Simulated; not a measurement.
Trial structures of Al3InSb4: starts and ends

These are results of DFT PBE, scalar-relativistic, plane waves, PAW, not measurements. Settings: cutoff 420 eV, Γ-centred meshes spaced at most about 0.3 Å⁻¹ (2π included), Gaussian smearing. No spin polarisation in the final relaxations.

Each guess was relaxed in cell and atoms at zero pressure, within the symmetry of its start. All energies are static (0 K, no zero-point motion). Coordination counts Sb atoms around Al and In (those within 1.25 times the shortest such distance or 1.15 times the sum of covalent radii). For orderings, «n of Z unlike» gives the unlike atoms among the Z nearest shared sites at the start, averaged over those sites.

```json
{"guess": "1", "made from": "Al/In on zinc blende sites, 6.0 of 12 unlike", "start group": "I-42m", "V start (Å³/atom)": "24.1", "end group": "I-42m", "V end (Å³/atom)": "31.6", "coordination at the end": "Al 4, In 4", "gap on mesh (eV)": "0.79", "E over the lowest end (meV/atom)": "0"}
{"guess": "2", "made from": "Al/In on zinc blende sites, 4.0 of 12 unlike", "start group": "P-4m2", "V start (Å³/atom)": "24.1", "end group": "?", "V end (Å³/atom)": "?", "coordination at the end": "?", "gap on mesh (eV)": "?", "E over the lowest end (meV/atom)": "?"}
{"guess": "3", "made from": "Al/In on zinc blende sites, 6.0 of 12 unlike", "start group": "P-43m", "V start (Å³/atom)": "24.1", "end group": "P-43m", "V end (Å³/atom)": "31.6", "coordination at the end": "Al 4, In 4", "gap on mesh (eV)": "0.79", "E over the lowest end (meV/atom)": "6"}
{"guess": "4", "made from": "Al/In on wurtzite sites, 3.0 of 12 unlike", "start group": "P3m1", "V start (Å³/atom)": "24.1", "end group": "P3m1", "V end (Å³/atom)": "31.6", "coordination at the end": "Al 4, In 4", "gap on mesh (eV)": "0.54", "E over the lowest end (meV/atom)": "18"}
```

Guess 2 as it starts:

```cif
data_structure
_symmetry_space_group_name_H-M 'P-4m2'
_symmetry_Int_Tables_number 115
_cell_length_a 4.0846
_cell_length_b 4.0846
_cell_length_c 11.5530
_cell_angle_alpha 90.000
_cell_angle_beta 90.000
_cell_angle_gamma 90.000
_cell_volume 192.75
loop_
_atom_site_label
_atom_site_type_symbol
_atom_site_symmetry_multiplicity
_atom_site_Wyckoff_symbol
_atom_site_fract_x
_atom_site_fract_y
_atom_site_fract_z
_atom_site_occupancy
Al1 Al 2 e 0.00000 0.00000 0.25000 1
Al2 Al 1 c 0.50000 0.50000 0.50000 1
In1 In 1 b 0.50000 0.50000 0.00000 1
Sb1 Sb 2 g 0.50000 0.00000 0.87500 1
Sb2 Sb 2 g 0.50000 0.00000 0.37500 1
```

Q: Fill in the missing row: what does this guess relax into, and where does it rank?

A: It ends in Al and In ordered on zinc blende sites, space group P-4m2 (No. 115), with a = 4.473 Å, c = 12.641 Å, 31.6 Å³/atom and a gap of 0.72 eV; its coordination is Al 4, In 4. It lies 7 meV/atom over the lowest end, within the noise of guess 3 and below guess 4. Counting Sb atoms around Al and In, this end and the lowest (guess 1) both have Al 4, In 4.

```
CELL_PARAMETERS angstrom
4.47252 0.00000 0.00000
0.00000 4.47252 0.00000
0.00000 0.00000 12.64056
ATOMIC_POSITIONS crystal
Al 0.00000 0.00000 0.25753
Al 0.50000 0.50000 0.50000
Al 0.00000 0.00000 0.74247
In 0.50000 0.50000 0.00000
Sb 0.50000 0.00000 0.86220
Sb 0.00000 0.50000 0.13780
Sb 0.50000 0.00000 0.37882
Sb 0.00000 0.50000 0.62118
```

Formation energies are uncorrected and refer to the elements' standard structures at the same level.

Q: Is the lowest end bound against the elements?

A: Yes: its formation energy is −0.158 eV/atom. It lies below the elements, which doesn't yet make it stable against other compounds or structures.

These runs have no spin–orbit coupling, which can matter for Sb. Kohn–Sham gaps at this level usually fall short of measured ones. The missing spin–orbit coupling can work the other way here. With atoms moved at random, I-42m, P-43m and P-4m2 came back. Other cells relaxed within their symmetry can be saddle points. A lower structure may well exist outside this small set. Some structure types and database cells were kept out of the candidates from the start, so a known form may be missing.

Timing: 4 of the runs behind this (PBE cell relaxation; inputs of 8 atoms) needed 14 s to 2.2 min of wall time each, on one thread of AMD EPYC 9R45 (Zen 5). Launch command: `dft run input.yaml --threads 1 --pin off --max-ram 2560MiB --backend cpu --events-out ev --progress --plain --runs-dir out`. The hosts were shared with other jobs. The program was a development build.
